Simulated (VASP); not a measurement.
Crystal: NaTeRh.

```xyz
3
Lattice="3.6454 0.0000 0.0000 -1.8227 3.1570 0.0000 0.0000 0.0000 5.0541" Properties=species:S:1:pos:R:3 pbc="T T T"
Na    0.0000    2.1047    1.2020
Te    0.0000    0.0000    0.0650
Rh    1.8227    1.0523    3.7871
```

The cell was built by a generator and needn't be a form met in nature.

```yaml
Program: VASP 6.6.1
Task: relaxation of cell and atoms
Functional: PBEsol
Potentials_or_basis: VASP PAW PBE potentials, release 64 (Na_pv, Te, Rh_pv)
Cutoff: 600 eV
k_mesh: 8 × 8 × 5
Occupations: methfessel-paxton, width 0.1 eV
Spin: no spin polarisation
```

At the start: pressure 23.9 GPa; volume 19.39 Å³/atom.

Question: Where does the relaxation end?

Answer: Over 40 steps the energy falls by 998.1 meV/atom and the volume is 23.25 Å³/atom (+19.9 %); space group P-6m2 (No. 187, to 0.05 Å).

The path:
```csv
step,energy change (eV),largest force (eV/Å),pressure (GPa),volume (Å³)
1,0.0000,4.7776,23.86,58.16
2,-1.9150,2.6261,-7.03,85.84
3,-1.9912,2.8319,-4.25,78.71
4,-2.5432,1.3464,-0.24,75.31
5,-2.6339,0.6750,3.89,73.14
6,-2.7624,0.3256,-0.55,78.07
7,-2.7667,0.2722,-1.38,79.19
8,-2.7968,0.2117,-0.72,77.87
9,-2.8401,0.0584,1.71,73.88
10,-2.8516,0.1182,1.35,73.84
11,-2.8731,0.4155,0.16,73.65
12,-2.8744,0.4969,-0.25,73.55
13,-2.8746,0.4766,-0.13,73.58
14,-2.8815,0.4922,-0.31,73.48
15,-2.8974,0.4849,-0.88,73.16
16,-2.8979,0.4662,-2.10,72.42
17,-2.9031,0.4580,-1.41,72.83
18,-2.9150,0.4368,-0.99,72.06
19,-2.9322,0.4819,0.14,70.11
20,-2.9338,0.5011,0.67,69.28
21,-2.9442,0.4586,0.34,69.26
22,-2.9618,0.3351,-0.60,69.19
23,-2.9632,0.3094,-0.94,69.16
24,-2.9753,0.2812,0.18,68.00
25,-2.9765,0.2661,0.71,67.51
26,-2.9835,0.2027,0.29,67.88
27,-2.9871,0.1289,-0.22,68.39
28,-2.9895,0.1041,0.35,68.16
29,-2.9896,0.0981,0.50,68.10
30,-2.9915,0.0706,0.23,68.56
31,-2.9923,0.0733,-0.05,69.04
32,-2.9929,0.0648,0.08,69.08
33,-2.9933,0.0533,0.26,69.13
34,-2.9937,0.0430,0.10,69.36
35,-2.9940,0.0328,-0.11,69.68
36,-2.9941,0.0271,-0.06,69.70
37,-2.9942,0.0196,0.01,69.74
38,-2.9942,0.0157,-0.02,69.75
39,-2.9942,0.0084,-0.08,69.79
40,-2.9942,0.0073,-0.04,69.76
```

Final structure:
```xyz
3
Lattice="4.3512 0.0000 0.0000 -2.1756 3.7682 0.0000 0.0000 0.0000 4.2547" Properties=species:S:1:pos:R:3 pbc="T T T"
Na    0.0000    2.5122    1.4193
Te    0.0000    0.0000    3.5470
Rh    2.1756    1.2561    3.5431
```

Caveat: the volume moved by over 15 % at a fixed basis, so the end points are rough; the PAW data sets were made with another functional, which shifts forces and pressure a little.

The PBEsol cell relaxation behind this (3 atoms in its input) took 19 min of wall time on one MPI rank of Intel Xeon Platinum 8559C (Emerald Rapids). Command: `mpirun -np 1 vasp_std > vasp.out`. The host was shared, so the time is rough.
